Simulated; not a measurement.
Ca₂HN: Field gradients at the nuclei

The cell is a structure deposited in the COD whose atoms were relaxed with PBE, the cell held.

Space group Fd-3m:1 (No. 227); a = 10.1300 Å.

```
site  Wyckoff  site symmetry       x       y       z
  Ca      32e            .3m  0.8872  0.8872  0.3872
   H      16c           .-3m  0.6250  0.6250  0.1250
   N      16d           .-3m  0.1250  0.1250  0.6250
```

One atom of each set is listed; the run and its k-mesh use a cell of 16 atoms with edges of 7.16, 7.16, 7.16 Å.

Computed with an electronic-structure code: DFT, r2SCAN, plane waves and PAW, scalar-relativistic, 500 eV cutoff, Γ-centred 5×5×5 k-points, Fermi–Dirac smearing 0.05 eV.

Conventions: |V_zz| ≥ |V_yy| ≥ |V_xx|, η = (V_xx − V_yy)/V_zz, C_Q = eQV_zz/h.

⁴³Ca: I = 7/2, Q = -40.80 mb; H-2: I = 1, Q = 2.858 mb; 14N: I = 1, Q = 20.44 mb. Quadrupole moments are those of Pyykkö's year-2017 table.

```csv
site,atoms,first shell,"V_xx, V_yy, V_zz (10²¹ V/m²)",η,C_Q (MHz)
Ca,8,3 N at 2.42 Å; also 3 H at 2.66 Å,"-1.41, -1.41, 2.82",0.00,-2.78
H,4,6 Ca at 2.66 Å,"0.005, 0.005, -0.010",0.00,-0.001
N,4,6 Ca at 2.42 Å,"0.55, 0.55, -1.09",0.00,-0.539
```

An axis of threefold or higher order runs through Ca, H and N, so V_zz lies along it and η is zero.

Timing: the run behind this (16 atoms in its input) took 25 s (wall time) on one thread of Intel Xeon Platinum 8375C (Ice Lake). The command was `dft run input.yaml --threads 1 --pin off --max-ram 2560MiB --backend cpu --events-out ev --progress --plain --runs-dir out`. The host was shared, so the time is rough. The program was a development build.
